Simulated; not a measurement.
## AlH3 — ²⁷Al NMR of the central transition

Cell: a structure deposited in the COD whose atoms were relaxed with PBE, the cell held.

Space group Pnnm (No. 58); a = 5.3806, b = 7.3555, c = 5.7751 Å.

```
site  Wyckoff  site symmetry       x       y       z
 Al1       2b          ..2/m  0.0000  0.0000  0.5000
 Al3       4g            ..m  0.7889  0.0865  0.0000
  H7       2d          ..2/m  0.0000  0.5000  0.5000
  H9       8h              1  0.7966  0.0861  0.2988
 H17       4g            ..m  0.1009  0.1394  0.0000
 H21       4g            ..m  0.6787  0.3025  0.0000
```

One atom of each set is listed.

The numbers come from a DFT calculation (r2SCAN, plane waves and PAW, scalar-relativistic, 500 eV cutoff, Γ-centred 5×4×5 k-points, Fermi–Dirac smearing 0.02 eV).

²⁷Al has I = 5/2 and Q = 146.6 mb (Pyykkö 2018); at 35.2 T its Larmor frequency is ν₀ = 390.8 MHz. Only the quadrupole interaction is simulated: positions count from each site's isotropic chemical shift, and J coupling is left out, as are shift anisotropy and dipolar coupling, which fast spinning averages.

The Al sites: Al1 (2 atoms; 6 H at 1.72–1.74 Å); Al3 (4 atoms; 6 H at 1.68–1.76 Å).

Fitted components of the simulated spectrum:

```tsv
component	|C_Q| (MHz)	η
A	2.81	0.57
B	3.48	0.03
```

Q: Which site most likely gives which component?

A: By the calculation, A is Al3, B is Al1. Like point charges on the first shell alone (each adding as 1/d³) would give the same order.

With these PAW files V_zz is typically within 2 to 3 % of all-electron values, but misses above 10 % occur on Al.

The run behind this (24 atoms in its input) took 34 s of wall time on one thread of Intel Xeon 6975P-C (Granite Rapids). The command was `dft run input.yaml --threads 1 --pin off --max-ram 2560MiB --backend cpu --events-out ev --progress --plain --runs-dir out`. The host was shared, so the time is rough. The program was a development build.
